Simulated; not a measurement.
**Settings compared: KS2I**

The command:

```bash
dft run input.yaml --threads 1 --pin off --max-ram 2560MiB --backend cpu --events-out ev --progress --plain --runs-dir out
```

Input:

```yaml
crystal:
  lattice:
    - [3.921706, 6.250288, 0.0]
    - [3.921706, -6.250288, 0.0]
    - [2.378469, 0.0, -5.522742]
  atoms:
    - { symbol: I, position: [0.999, 0.001, 0.75] }
    - { symbol: I, position: [0.001, 0.999, 0.25] }
    - { symbol: K, position: [0.35, 0.65, 0.75] }
    - { symbol: K, position: [0.65, 0.35, 0.25] }
    - { symbol: S, position: [0.313, 0.083, 0.878] }
    - { symbol: S, position: [0.917, 0.687, 0.622] }
    - { symbol: S, position: [0.687, 0.917, 0.122] }
    - { symbol: S, position: [0.083, 0.313, 0.378] }
  symmetry: { tolerance: 0.0003 }
kpoints:
  mp_grid: { grid: [3, 3, 3], shift: [0, 0, 0] }
magnetization:
  spin_polarized: false
scf:
  occupations: { method: gaussian, width: 0.0172 }
hamiltonian:
  pseudopotentials: { kind: paw }
  xc: r2scan
basis:
  ecutwfc: 500
output:
  forces: true
  stress: true
  eigenvalues: true
```

Origin of the cell: a known structure type with other elements, at an estimated volume, so it need not be a known compound.

Output of this run (shortened):

```
Pseudopotentials: kind: paw
Pseudopotential: I, paw, valence charge 17, recommended cutoff 500 eV (meta_gga), I.paw
Pseudopotential: K, paw, valence charge 9, recommended cutoff 500 eV (meta_gga), K.paw
Pseudopotential: S, paw, valence charge 6, recommended cutoff 500 eV (meta_gga), S.paw
Functional definition: r2SCAN
  exchange = r2scan_x(k0 = k0, k1 = k1, a1 = a1)
  correlation = r2scan_c
Crystal: 8 atoms, lattice volume = 270.745 Å³
Basis set: ecut = 500 eV, 6877 PW (Γ), exchange–correlation on 216×216×180 points (64 copies of the dense FFT grid, shifted against one another)
Bands: 46, of which v1, the nominal top of the filled ones, is band 38 counted from 1 (37 counted from 0)
Symmetry: 4 space group operations
[… 11 lines left out …]
Initial density: superposition of atomic densities (neutral atoms: chi_scale 0, normalization atom), corrected by the library's trained network
Functional: x = r2scan, c = r2scan; τ floored in thin density (d = 2e-4 eV/Å³)
SCF iter   1: F=—  HF=-21759.071822 eV  Δρ=8.69e-3  dr2=1.77e-1  dr2_τ=3.37e-2
SCF iter   2: F=—  HF=-21759.120442 eV  Δρ=4.54e-3  dr2=4.94e-2  dr2_τ=5.30e-4  defer=36
SCF iter   3: F=—  HF=-21759.117095 eV  Δρ=6.71e-4  dr2=2.04e-3  dr2_τ=7.54e-5  defer=26
SCF iter   4: F=—  HF=-21759.117656 eV  Δρ=2.87e-4  dr2=5.10e-4  dr2_τ=1.06e-5  defer=26
SCF iter   5: F=—  HF=-21759.117797 eV  Δρ=1.21e-4  dr2=8.77e-5  dr2_τ=2.31e-6  defer=26
SCF iter   6: F=—  HF=-21759.117911 eV  Δρ=3.57e-5  dr2=7.54e-6  dr2_τ=2.68e-7  defer=26
SCF iter   7: F=—  HF=-21759.117915 eV  Δρ=9.70e-6  dr2=2.83e-7  dr2_τ=6.88e-9  defer=26
SCF iter   8: F=-21759.117915 eV  HF=-21759.117915 eV  Δρ=3.00e-6  dr2=2.67e-8  dr2_τ=1.20e-9
SCF 1 converged in 8 iterations: F = -21759.117915 eV  dr2 = 2.67e-8
SCF converged after 8 iterations
Free energy (F): -21759.117915 eV
Harris-Foulkes:  -21759.117915 eV  (|F-HF|=2.36e-9)
Internal energy: -21759.117875 eV  (E = F + TS)
E sigma→0 (E₀):  -21759.117895 eV
Entropy (-TS):   -0.000041 eV (-0.005 meV/atom)
Fermi energy:    4.889134 eV
--- Per-component energies (eV) ---
  E_band       = -1195.112117
  E_kinetic    = 1319.466541
  E_local      = -7807.888871  (includes V_loc(G=0)·N_el)
  E_nonlocal   = -46.983151
  E_hartree    = 3611.861246
  E_xc         = -877.617063
  E_vxc        = -1035.086549  (∫ρ·V_xc dr)
  E_paw        = -13681.138902  (= ΣΔE_a)
  E_vpaw       = -907.463409  (= ΣTr[D̂ρ^β])
  E_aug_tail   = -0.000059  (compensation charges beyond the density's cutoff)
  E_vtau       = 59.118919  (kinetic-family band-sum trace: ∫τ·v_τ [+ j·A + Jᵃ·Aᵃ] dr)
  E_ewald      = -4276.132284
  E_core_change = -0.685331  (= ΣΔE_core)
  E_smearing   = -0.000041  (= −TS)
  Σ components = -21759.117915   (vs F -21759.117915, Δ=0.00e0)
--- Forces (eV/Å), atoms counted from 1 ---
  atom   1  I      0.000000     1.777299    -0.000000
[… 2 lines left out …]
  atom   4  K      0.000000     0.026599     0.000000
  atom   5  S      1.491600     2.127966     1.613578
  atom   6  S     -1.491600     2.127966    -1.613578
  atom   7  S     -1.491600    -2.127966    -1.613578
  atom   8  S      1.491600    -2.127966     1.613578
  max |Σ_I F_I| component: 4.44e-16 eV/Å
--- Stress (GPa, compression-positive) ---
        3.768223      -0.000000      -0.704358
       -0.000000       4.787349       0.000000
       -0.704359       0.000000      13.298282
  P = ⅓ Tr σ = 7.2846 GPa (72.846 kbar)
```

The same input was run again with these changes:

1. `kpoints.mp_grid.grid` [3, 3, 3] → [2, 2, 2]; `scf.occupations.method` gaussian → fermi_dirac; `scf.occupations.width` 0.0172 → 0.2; `scf.convergence.dr2_threshold` default → 1.0e-05
2. `scf.occupations.method` gaussian → cold; `scf.occupations.width` 0.0172 → 0.15
3. `scf.occupations.width` 0.0172 → default; `scf.occupations.method` gaussian → tetrahedron
4. `scf.occupations` { method: gaussian, width: 0.0172 } → { method: fixed }; `scf.max_iter` default → 50

```json
{"run": "base", "end": "converged", "SCF iterations": "8", "P (GPa)": "7.28", "max force component (eV/Å)": "2.128", "moment (μB)": "–", "ΔE(σ→0) (meV/atom)": "0"}
{"run": "1", "end": "converged", "SCF iterations": "7", "P (GPa)": "7.63", "max force component (eV/Å)": "2.276", "moment (μB)": "–", "ΔE(σ→0) (meV/atom)": "-1.90"}
{"run": "2", "end": "converged", "SCF iterations": "10", "P (GPa)": "7.23", "max force component (eV/Å)": "2.163", "moment (μB)": "–", "ΔE(σ→0) (meV/atom)": "1.17"}
{"run": "3", "end": "converged", "SCF iterations": "8", "P (GPa)": "7.28", "max force component (eV/Å)": "2.128", "moment (μB)": "–", "ΔE(σ→0) (meV/atom)": "0.00"}
{"run": "4", "end": "converged", "SCF iterations": "8", "P (GPa)": "7.28", "max force component (eV/Å)": "2.128", "moment (μB)": "–", "ΔE(σ→0) (meV/atom)": "0.00"}
```

Energies are compared only where functional, datasets, charge and starting cell are the same.

Not properties of the system: run 1 (too coarse or loose: `kpoints.mp_grid.grid` = [2, 2, 2], `scf.occupations.width` = 0.2, `scf.convergence.dr2_threshold` = 1.0e-05).

Caveats of the base run: no spin-orbit coupling, though heavy elements are present.

Run 1: the SCF threshold is loose for forces; the k mesh is coarse if the cell is a metal; wide smearing.
Run 2: the k mesh is coarse if the cell is a metal.
Run 3: forces and stress under tetrahedra may miss the slope of the energy.

The base run ran for 30 s on 1 thread of Arm Neoverse V1, on a shared host, peak memory 1.1 GiB, from the program's own first density.
